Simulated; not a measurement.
Calculated Na-23 nuclear quadrupole resonance for NaCa2Si3HO9

Cell: an entry of the Crystallography Open Database (COD) whose atoms were relaxed with PBE, the cell held.

Space group P-1 (No. 2); a = 7.0250, b = 7.0400, c = 7.9880 Å, α = 102.47°, β = 95.18°, γ = 90.52°.

| site | Wyckoff | site symmetry | x | y | z |
| --- | --- | --- | --- | --- | --- |
| Na | 2i | 1 | 0.6566 | 0.7438 | 0.4470 |
| Ca3 | 2i | 1 | 0.8572 | 0.4053 | 0.1447 |
| Ca5 | 2i | 1 | 0.8594 | 0.9160 | 0.1529 |
| Si7 | 2i | 1 | 0.6626 | 0.5985 | 0.7806 |
| Si9 | 2i | 1 | 0.6537 | 0.0473 | 0.7849 |
| Si11 | 2i | 1 | 0.8556 | 0.2644 | 0.5479 |
| H | 2i | 1 | 0.4673 | 0.3595 | 0.8364 |
| O15 | 2i | 1 | 0.8759 | 0.2123 | 0.3443 |
| O17 | 2i | 1 | 0.0550 | 0.2967 | 0.6706 |
| O19 | 2i | 1 | 0.4582 | 0.5041 | 0.8149 |
| O21 | 2i | 1 | 0.4560 | 0.1562 | 0.8220 |
| O23 | 2i | 1 | 0.8279 | 0.6125 | 0.9363 |
| O25 | 2i | 1 | 0.8235 | 0.1042 | 0.9399 |
| O27 | 2i | 1 | 0.7256 | 0.4658 | 0.5968 |
| O29 | 2i | 1 | 0.7243 | 0.0885 | 0.6010 |
| O31 | 2i | 1 | 0.6099 | 0.8091 | 0.7353 |

One atom of each set is listed.

All values are calculated (DFT, PBE, plane waves and PAW, scalar-relativistic, 420 eV cutoff, Γ-centred 3×3×3 k-points, fixed occupations), not measured.

Na-23: I = 3/2, Q = 104.0 mb (year-2017 value). Static lattice, zero field.

(1) Predict the zero-field Na-23 lines of each site.

Answers

(1) For I = 3/2 there is one line, ν = (|C_Q|/2)(1 + η²/3)^½.

| site | atoms | V_zz (10²¹ V/m²) | C_Q (MHz) | η | line frequencies (MHz) |
| --- | --- | --- | --- | --- | --- |
| Na | 2 | -0.86 | -2.17 | 0.27 | 1.10 |

The run behind this (32 atoms in its input) took 4.5 min (wall time) on 4 threads of Arm Neoverse V1. The command was `dft run input.yaml --threads 4 --pin off --max-ram 8192MiB --backend cpu --events-out ev --progress --plain --runs-dir out`. The host was shared, and the program was a development build.
